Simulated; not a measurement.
All numbers below come from an electronic-structure code, DFT PBE, scalar-relativistic, plane waves, PAW. All cells share a 420 eV cutoff and Γ-centred k meshes spaced at most about 0.3 Å⁻¹ (about 0.25 or finer for metals, 2π included). Spin is collinear in cells that carry moments; the others ran without spin or lost their moments.

All energies are static (0 K, no zero-point motion).

Two relaxed structures of Ni₂SeF₂:

1. (parallel moments up to 0.7 μB)

```yaml
crystal:
  lattice:
    - [3.69210, 0.00000, 0.00000]
    - [0.00000, 3.69210, 0.00000]
    - [0.00000, 0.00000, 5.30734]
  atoms:
    - { symbol: Ni, position: [0.00000, 0.00000, 0.00000] }
    - { symbol: Ni, position: [0.50000, 0.50000, 0.50000] }
    - { symbol: Se, position: [0.50000, 0.50000, 0.00000] }
    - { symbol: F, position: [0.00000, 0.50000, 0.50000] }
    - { symbol: F, position: [0.50000, 0.00000, 0.50000] }
```

2. (no moments)

```yaml
crystal:
  lattice:
    - [1.63960, 0.94663, 8.31919]
    - [-1.63960, 0.94663, 8.31919]
    - [0.00000, -1.89325, 8.31919]
  atoms:
    - { symbol: Ni, position: [0.77496, 0.77496, 0.77496] }
    - { symbol: Ni, position: [0.22504, 0.22504, 0.22504] }
    - { symbol: Se, position: [0.50000, 0.50000, 0.50000] }
    - { symbol: F, position: [0.07112, 0.07112, 0.07112] }
    - { symbol: F, position: [0.92888, 0.92888, 0.92888] }
```

Question: Which would you expect to be lower, and how large is the difference?

Answer: Cell 2 is lower, by 187 meV/atom. Cell 1 has space group P4/mmm (No. 123), 14.5 Å³/atom and no gap on its mesh; cell 2 has space group R-3m (No. 166), 15.5 Å³/atom and a gap of 0.01 eV. Counting F or Se atoms around Ni (for each partner element, those within 1.25 times its shortest distance or 1.15 times the sum of covalent radii, where it is the nearest in units of that sum or under 1.3; a plus sign parts groups by distance over the sum of covalent radii; a slash parts the counts of unlike sites), cell 1 has Ni 4/6 and cell 2 has Ni 3+3. Their magnetic states differ too. In cell 1, around Ni on its first site lie 4 Se at 2.61 Å; Se is surrounded by 6 Ni at 2.61–2.65 Å; F is surrounded by 2 Ni at 1.85 Å; 1 more site not described. In cell 2, around Ni lie 3 F at 2.11 Å and 3 Se at 2.39 Å; Se is surrounded by 6 Ni at 2.39 Å; F is surrounded by 3 Ni at 2.11 Å. Both come from invented guesses. The lowest form computed isn't among them: it has space group P-3m1 (No. 164), 14.2 Å³/atom and lies 39 meV/atom below the best shown.

No dispersion correction is applied, so the spacing and binding between layers, chains or molecules are poorly described (R-3m), and this can change margins and order among such cells. A magnetic state wasn't ruled out in cells without spin, among them R-3m. No Hubbard U is applied to the 3d shell of Ni. Another magnetic order may lie lower. Cells relaxed within their symmetry can be saddle points. Some candidate types were left out of the draw beforehand, so a known form may be missing.
